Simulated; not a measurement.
A single-point calculation of wurtzite CdO with the program, at the level PBE. The cell was relaxed with r2SCAN and then strained (isotropic +5.8 % on every length), with the atoms relaxed again with r2SCAN; k points keep the names of the unstrained zone.

Input file:
```yaml
crystal:
  lattice:
    - [3.8617734914, 0.0, 0.0]
    - [-1.9308867457, 3.3443939472, 0.0]
    - [0.0, 0.0, 5.9618159967]
  atoms:
    - { symbol: Cd, position: [0.3333333333, 0.6666666667, -0.0063494902] }
    - { symbol: Cd, position: [0.6666666667, 0.3333333333, 0.4936505098] }
    - { symbol: O, position: [0.3333333333, 0.6666666667, 0.3813494902] }
    - { symbol: O, position: [0.6666666667, 0.3333333333, 0.8813494902] }
kpoints:
  mp_grid: { grid: [12, 12, 4] }
  band_path:
    path:
      - [0.0, 0.0, 0.0]
      - [0.5, 0.0, 0.0]
      - [0.3333333333, 0.3333333333, 0.0]
      - [0.0, 0.0, 0.5]
      - [0.5, 0.0, 0.5]
      - [0.3333333333, 0.3333333333, 0.5]
    npoints: 1
hamiltonian:
  xc: pbe
scf:
  occupations: { method: fermi_dirac, width: 0.02 }
  n_extra_bands: 5
output:
  forces: true
  stress: true
  eigenvalues: true
```

Problem. Predict the output.

Solution. The log, with set-up remarks and timings taken out:
```
scf.n_extra_bands = 5 over 26 filled bands (N_el = 52.0): the run solves 31 bands
Functional definition: PBE
Crystal: 4 atoms, lattice volume = 76.999 Å³
Basis set: ecut = 420 eV, 1495 PW (Γ)
Symmetry: 12 space group operations
Space group: P63mc (ITA 186)
k-points: 57 of 576 (time reversal used)
SCF iter   1: HF=-17642.564320 eV  Δρ=1.71e-3  dr2=1.61e-3
SCF iter   2: HF=-17642.565529 eV  Δρ=6.06e-4  dr2=1.26e-4
SCF iter   3: HF=-17642.565655 eV  Δρ=3.17e-4  dr2=3.77e-5
SCF iter   4: HF=-17642.565881 eV  Δρ=1.48e-4  dr2=7.98e-6
SCF iter   5: HF=-17642.565900 eV  Δρ=3.46e-5  dr2=6.16e-7
SCF iter   6: HF=-17642.565901 eV  Δρ=7.50e-6  dr2=4.62e-8
SCF 1 converged in 6 iterations: F = -17642.565901 eV  dr2 = 4.62e-8
SCF converged after 6 iterations
Free energy (F): -17642.565901 eV
Internal energy: -17642.565642 eV  (E = F + TS)
E sigma→0 (E₀):  -17642.565772 eV
Entropy (-TS):   -0.000259 eV (-0.065 meV/atom)
Fermi energy:    6.460596 eV
--- Forces (eV/Å), atoms counted from 1 ---
  atom   1  Cd      0.00000      0.00000    -0.00337
  atom   2  Cd      0.00000      0.00000    -0.00337
  atom   3  O       0.00000      0.00000      0.00339
  atom   4  O       0.00000      0.00000      0.00339
--- Stress (GPa, compression-positive) ---
       -9.621351       0.000000       0.000000
        0.000000      -9.621351       0.000000
        0.000000       0.000000      -7.563360
  P = ⅓ Tr σ = -8.9354 GPa (-89.354 kbar)
```
Only the leading digits can be foreseen; the rest is this run's record.

Levels at the listed points, from bands.tsv (eV from the Fermi energy, bands near the gap, counted from 0):
```tsv
# k_distance	band_21	band_22	band_23	band_24	band_25	band_26	band_27	band_28	band_29
# fermi_ev = 6.460596
# [0, 0, 0] at k_distance = 0.000000
# [0.5, 0, 0] at k_distance = 0.939361
# [0.3333333333, 0.3333333333, 0] at k_distance = 1.481701
# [0, 0, 0.5] at k_distance = 2.687608
# [0.5, 0, 0.5] at k_distance = 3.626968
# [0.3333333333, 0.3333333333, 0.5] at k_distance = 4.169309
# levels_relative_to = fermi_ev
0.000	-0.534	-0.534	-0.215	-0.040	-0.030	-0.030	3.560	6.393	10.714
0.939	-2.493	-1.746	-1.388	-0.734	-0.545	3.794	5.398	6.128	6.882
1.482	-2.576	-2.335	-1.149	-1.149	-1.047	5.129	5.129	6.501	7.373
2.688	-1.902	-0.277	-0.277	-0.277	-0.277	2.120	2.120	8.416	8.416
3.627	-2.921	-0.951	-0.951	-0.752	-0.752	4.487	4.487	6.002	6.002
4.169	-2.785	-1.677	-1.677	-0.639	-0.639	5.645	5.645	6.652	6.652
```
In order the rows are Γ, M, K, A, L, H.

PBE gives a gap of zero: filled and empty bands touch at Γ. At this geometry PBE finds -8.94 GPa, compression counted positive: its own equilibrium volume is smaller.

Spin-unpolarised throughout. Whether this structure exists isn't addressed.

The runs are scalar-relativistic, without spin-orbit coupling.

Time and hardware: the PBE single point behind this (4 atoms in its input) took 2.6 s on 4 threads (processor not recorded). The program was a development build.
